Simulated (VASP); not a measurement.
# CdTe: electron-phonon matrix elements along a path, 4 variants

CdTe, F-43m (no. 216), 2 atoms in the cell. PBEsol, electron-phonon matrix elements; PAW potentials Te, Cd (PBE set).

| Variation | Matrix elements (ELPH_DECOMPOSE) | Coupling from Gamma to X, over all modes and the final bands (meV) | Coupling from Gamma to L, over all modes and the final bands (meV) | Coupling from Gamma to K, over all modes and the final bands (meV) | Coupling from Gamma to W, over all modes and the final bands (meV) | Final bands summed | Time (s) |
|---|---|---|---|---|---|---|---|
| highest valence state at Gamma | VDPR | 322 | 359 | 318 | 308 | 9 | 448 |
| lowest conduction state at Gamma | VDPR | 102 | 115 | 96 | 95 | 4 | 449 |
| highest valence state at Gamma, pseudo matrix elements | VDQ | 243 | 259 | 238 | 232 | 9 | 448 |
| lowest conduction state at Gamma, pseudo matrix elements | VDQ | 92 | 112 | 90 | 92 | 4 | 448 |

Limits: Runs without spin-orbit coupling miss its shifts and splittings of the bands, which are large with heavy elements; the force constants come from a small supercell; values that sum over different numbers of final bands can't be compared.

## Input of the first row

INCAR.step1:
```
SYSTEM = CdTe
PREC = Accurate
ENCUT = 360
EDIFF = 1E-8
LREAL = .False.
LASPH = .True.
LWAVE = .False.
LCHARG = .False.
ALGO = Normal
NELM = 100
ISMEAR = 0
SIGMA = 0.01
EFERMI = MIDGAP
GGA = PS
IBRION = 2
ISIF = 3
NSW = 60
EDIFFG = -0.001
```

INCAR.step2, as INCAR.step1 but for:
```
- IBRION = 2
- ISIF = 3
- NSW = 60
- EDIFFG = -0.001
+ LEPSILON = .True.
```

INCAR.step3:
```
SYSTEM = CdTe
PREC = Accurate
ENCUT = 360
EDIFF = 1E-6
LREAL = .False.
LASPH = .True.
LWAVE = .False.
LCHARG = .False.
ALGO = Normal
NELM = 100
ISMEAR = 0
SIGMA = 0.01
EFERMI = MIDGAP
GGA = PS
IBRION = 6
NFREE = 2
POTIM = 0.015
NSW = 1
ELPH_POT_GENERATE = .True.
ELPH_POT_LATTICE = 0.0000000000 3.2408367845 3.2408367845 3.2408367845 0.0000000000 3.2408367845 3.2408367845 3.2408367845 0.0000000000
PHON_DIELECTRIC = 10.93085 0.00000 0.00000 0.00000 10.93085 0.00000 0.00000 0.00000 10.93085
PHON_BORN_CHARGES = -2.23946 0.00000 0.00000 0.00000 -2.23946 0.00000 0.00000 0.00000 -2.23946 2.23946 0.00000 0.00000 0.00000 2.23946 0.00000 0.00000 0.00000 2.23946
KPAR = 2
```

INCAR.step4:
```
SYSTEM = CdTe
PREC = Accurate
ENCUT = 360
EDIFF = 1E-8
LREAL = .False.
LASPH = .True.
LWAVE = .False.
LCHARG = .False.
ALGO = Normal
NELM = 100
ISMEAR = 0
SIGMA = 0.01
EFERMI = MIDGAP
GGA = PS
ELPH_RUN = .True.
ELPH_DRIVER = MELS
ELPH_DECOMPOSE = VDPR
ELPH_SELFEN_IKPT = 1
ELPH_SELFEN_BAND_START = 1
ELPH_SELFEN_BAND_STOP = 9
ELPH_NBANDS = 9
ELPH_IGNORE_IMAG_PHONONS = .True.
```

KPOINTS.step1:
```
k-points
0
Gamma
  8 8 8
```

KPOINTS.step2:
```
k-points
0
Gamma
  9 9 9
```

KPOINTS.step3:
```
Automatic mesh
0
Gamma
  2 2 2
  0 0 0
```

KPOINTS.step4:
```
k-points
0
Gamma
  5 5 5
```

KPOINTS_ELPH:
```
path GXWKGLUWLK,UX
11
line-mode
reciprocal
 0.0000000000  0.0000000000  0.0000000000  G
 0.5000000000  0.0000000000  0.5000000000  X

 0.5000000000  0.0000000000  0.5000000000  X
 0.5000000000  0.2500000000  0.7500000000  W

 0.5000000000  0.2500000000  0.7500000000  W
 0.3750000000  0.3750000000  0.7500000000  K

 0.3750000000  0.3750000000  0.7500000000  K
[... 10 lines left out ...]

 0.5000000000  0.2500000000  0.7500000000  W
 0.5000000000  0.5000000000  0.5000000000  L

 0.5000000000  0.5000000000  0.5000000000  L
 0.3750000000  0.3750000000  0.7500000000  K

 0.6250000000  0.2500000000  0.6250000000  U
 0.5000000000  0.0000000000  0.5000000000  X
```

POSCAR.step1:
```
CdTe
1.0
    0.0000000000      3.2050000000      3.2050000000
    3.2050000000      0.0000000000      3.2050000000
    3.2050000000      3.2050000000      0.0000000000
Te Cd
1 1
Direct
    0.7500000000      0.7500000000      0.7500000000
    0.0000000000      0.0000000000      0.0000000000
```

POSCAR.step2:
```
Te Cd
 1.0000000000000000
     0.0000000000000000    3.2408367845357771    3.2408367845357771
     3.2408367845357771   -0.0000000000000000    3.2408367845357771
     3.2408367845357771    3.2408367845357771   -0.0000000000000000
 Te  Cd
   1   1
Direct
  0.7500000000000000  0.7500000000000000  0.7500000000000000
  0.0000000000000000  0.0000000000000000 -0.0000000000000000
```

POSCAR.step3:
```
Te Cd
 1.0000000000000000
     0.0000000000000000    6.4816735690715541    6.4816735690715541
     6.4816735690715541    0.0000000000000000    6.4816735690715541
     6.4816735690715541    6.4816735690715541    0.0000000000000000
 Te  Cd
   8   8
Direct
  0.3750000000000000  0.3750000000000000  0.3750000000000000
  0.3750000000000001  0.3750000000000001  0.8750000000000000
  0.3749999999999998  0.8749999999999999  0.3750000000000002
  0.3750000000000001  0.8750000000000000  0.8750000000000000
  0.8749999999999999  0.3749999999999998  0.3750000000000002
  0.8750000000000000  0.3750000000000001  0.8750000000000000
  0.8750000000000000  0.8750000000000000  0.3750000000000001
  0.8750000000000000  0.8750000000000000  0.8750000000000000
  0.0000000000000000  0.0000000000000000 -0.0000000000000000
  0.0000000000000000  0.0000000000000000  0.4999999999999999
  0.0000000000000000  0.4999999999999999 -0.0000000000000000
 -0.0000000000000002  0.4999999999999998  0.5000000000000002
  0.4999999999999999  0.0000000000000000 -0.0000000000000000
  0.4999999999999998 -0.0000000000000002  0.5000000000000002
  0.4999999999999999  0.4999999999999999 -0.0000000000000000
  0.4999999999999999  0.4999999999999999  0.4999999999999999
```

Commands (each step's output is kept before the next begins):
```
cat potpaw_PBE.64/Te/POTCAR potpaw_PBE.64/Cd/POTCAR > POTCAR
cp INCAR.step1 INCAR
cp KPOINTS.step1 KPOINTS
cp POSCAR.step1 POSCAR
mpirun -np 4 vasp_std > vasp.out
cp CONTCAR POSCAR
cp INCAR.step2 INCAR
cp KPOINTS.step2 KPOINTS
cp POSCAR.step2 POSCAR
mpirun -np 4 vasp_std > vasp.out
cp INCAR.step3 INCAR
cp KPOINTS.step3 KPOINTS
cp POSCAR.step3 POSCAR
mpirun -np 4 vasp_std > vasp.out
cp CONTCAR_ELPH POSCAR
cp INCAR.step4 INCAR
cp KPOINTS.step4 KPOINTS
mpirun -np 4 vasp_std > vasp.out
```

Changes of the last row against the first:
```
(step 4)
- ELPH_DECOMPOSE = VDPR
- ELPH_SELFEN_BAND_STOP = 9
- ELPH_NBANDS = 9
+ ELPH_DECOMPOSE = VDQ
+ ELPH_SELFEN_BAND_STOP = 13
+ ELPH_NBANDS = 13
```

VASP 6.6.1 took 448 s on 4 cores (AMD EPYC 9R45 (Zen 5)), a shared host.
